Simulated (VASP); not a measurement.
## GeSe in VASP 6.6.1, single-point calculation

INCAR

```
PREC = Accurate
LCHARG = .FALSE.
ISMEAR = -1
ENCUT = 520
LWAVE = .FALSE.
IBRION = -1
NSW = 0
SIGMA = 0.02
ALGO = Conjugate
GGA = PE
EDIFF = 1E-7
LASPH = .TRUE.
NBANDS = 17
NELM = 51
LREAL = .FALSE.
ISIF = 2
```

KPOINTS

```
KPOINTS created by Atomic Simulation Environment
0
Gamma
8 8 8
0 0 0
```

POSCAR

```
Ge Se
 1.0000000000000000
    -0.0000000000000000    2.8108905654226368    2.8108905654226368
     2.8108905654226368    0.0000000000000000    2.8108905654226368
     2.8108905654226368    2.8108905654226368   -0.0000000000000000
 Ge  Se
   1   1
Cartesian
 -0.0000000000000000 -0.0000000000000000  0.0000000000000000
  2.8108905654226368  2.8108905654226368  2.8108905654226368
```

The recommended PBE PAW datasets give the neutral cell 20 valence electrons.

Command

```
mpirun -np 1 vasp_std
```

Task: Predict the outcome of this run.

Result: It converged. Results: gap between bands v and c on the k mesh 0.13 eV; least direct gap on the k mesh 0.13 eV; pressure 1.3 GPa. Band v is the last that the valence electrons fill when counted band by band, and c is the next.

OSZICAR

```
N       E                     dE             d eps       ncg     rms           ort
DAV:   1     0.115832857012E+03    0.11583E+03   -0.99511E+03   493   0.276E+03
DAV:   2     0.533766612142E+01   -0.11050E+03   -0.10651E+03   493   0.439E+02
DAV:   3    -0.820700794364E+01   -0.13545E+02   -0.13448E+02   493   0.100E+02
DAV:   4    -0.852904058690E+01   -0.32203E+00   -0.32175E+00   493   0.155E+01
DAV:   5    -0.853300207392E+01   -0.39615E-02   -0.39612E-02   493   0.205E+00
SDA:   6    -0.828624204485E+01    0.24676E+00   -0.39612E-02   493   0.543E+00   0.000E+00
CGA:   7    -0.841632911493E+01   -0.13009E+00   -0.13032E+00   493   0.127E+00  -0.378E-02
CGA:   8    -0.843662468748E+01   -0.20296E-01   -0.20279E-01   493   0.146E-01  -0.246E-04
CGA:   9    -0.844214949956E+01   -0.55248E-02   -0.55287E-02   493   0.224E-02  -0.220E-04
CGA:  10    -0.844284498089E+01   -0.69548E-03   -0.69528E-03   493   0.701E-03   0.214E-05
CGA:  11    -0.844300538200E+01   -0.16040E-03   -0.16039E-03   493   0.132E-03   0.719E-05
CGA:  12    -0.844304122923E+01   -0.35847E-04   -0.35875E-04   493   0.253E-04  -0.681E-06
CGA:  13    -0.844304970874E+01   -0.84795E-05   -0.85302E-05   493   0.609E-05  -0.481E-06
CGA:  14    -0.844305120474E+01   -0.14960E-05   -0.14933E-05   493   0.140E-05   0.275E-06
CGA:  15    -0.844305169443E+01   -0.48969E-06   -0.50616E-06   493   0.438E-06  -0.164E-06
CGA:  16    -0.844305180661E+01   -0.11218E-06   -0.11324E-06   493   0.129E-06  -0.163E-07
CGA:  17    -0.844305183028E+01   -0.23668E-07   -0.25635E-07   493   0.309E-07   0.314E-07
   1 F= -.84430518E+01 E0= -.84430014E+01  d E =-.100936E-03
```

Standard output (part)

```
POSCAR found type information on POSCAR GeSe
 POSCAR found :  2 types and       2 ions
 LDA part: xc-table for (Slater+PW92), standard interpolation
 POSCAR, INCAR and KPOINTS ok, starting setup
 WAVECAR not read
 entering main loop
 gam= 0.000 g(H,U,f)=  0.257E+00 0.284E+00 0.170E-02 ort(H,U,f) = 0.000E+00 0.000E+00 0.000E+00
 gam= 0.000 trial= 0.400  step=  0.4799 mean=  0.4000
 gam= 0.233 g(H,U,f)=  0.108E+00 0.182E-01 0.447E-04 ort(H,U,f) =-0.762E-01 0.723E-01 0.171E-03
 gam= 0.233 trial= 0.408  step=  0.3227 mean=  0.4080
 gam= 0.116 g(H,U,f)=  0.122E-01 0.242E-02 0.773E-08 ort(H,U,f) =-0.123E-01 0.123E-01-0.909E-06
 gam= 0.116 trial= 0.399  step=  0.7558 mean=  0.3995
 gam= 0.153 g(H,U,f)=  0.212E-02 0.129E-03 0.911E-07 ort(H,U,f) =-0.859E-03 0.837E-03-0.344E-06
 gam= 0.153 trial= 0.435  step=  0.6204 mean=  0.4351
 gam= 0.312 g(H,U,f)=  0.690E-03 0.111E-04 0.164E-07 ort(H,U,f) =-0.287E-04 0.308E-04 0.149E-07
 gam= 0.312 trial= 0.454  step=  0.4572 mean=  0.4536
 gam= 0.189 g(H,U,f)=  0.128E-03 0.418E-05 0.171E-07 ort(H,U,f) =-0.794E-05 0.151E-04 0.214E-07
 gam= 0.189 trial= 0.454  step=  0.5364 mean=  0.4540
 gam= 0.191 g(H,U,f)=  0.243E-04 0.102E-05 0.358E-08 ort(H,U,f) =-0.347E-05 0.278E-05 0.971E-08
 gam= 0.191 trial= 0.462  step=  0.6774 mean=  0.4622
 gam= 0.240 g(H,U,f)=  0.577E-05 0.314E-06 0.567E-09 ort(H,U,f) =-0.113E-05 0.650E-06 0.217E-08
 gam= 0.240 trial= 0.484  step=  0.5001 mean=  0.4837
...
```

On sound settings PBE gives a gap of 0.13 eV on its mesh and a pressure of 1.3 GPa for the intended cell.

Cost: the VASP run behind this (2 atoms in its input) took 22 s on one MPI rank of Intel Xeon Platinum 8488C. The host was shared with other jobs, which can slow a run.
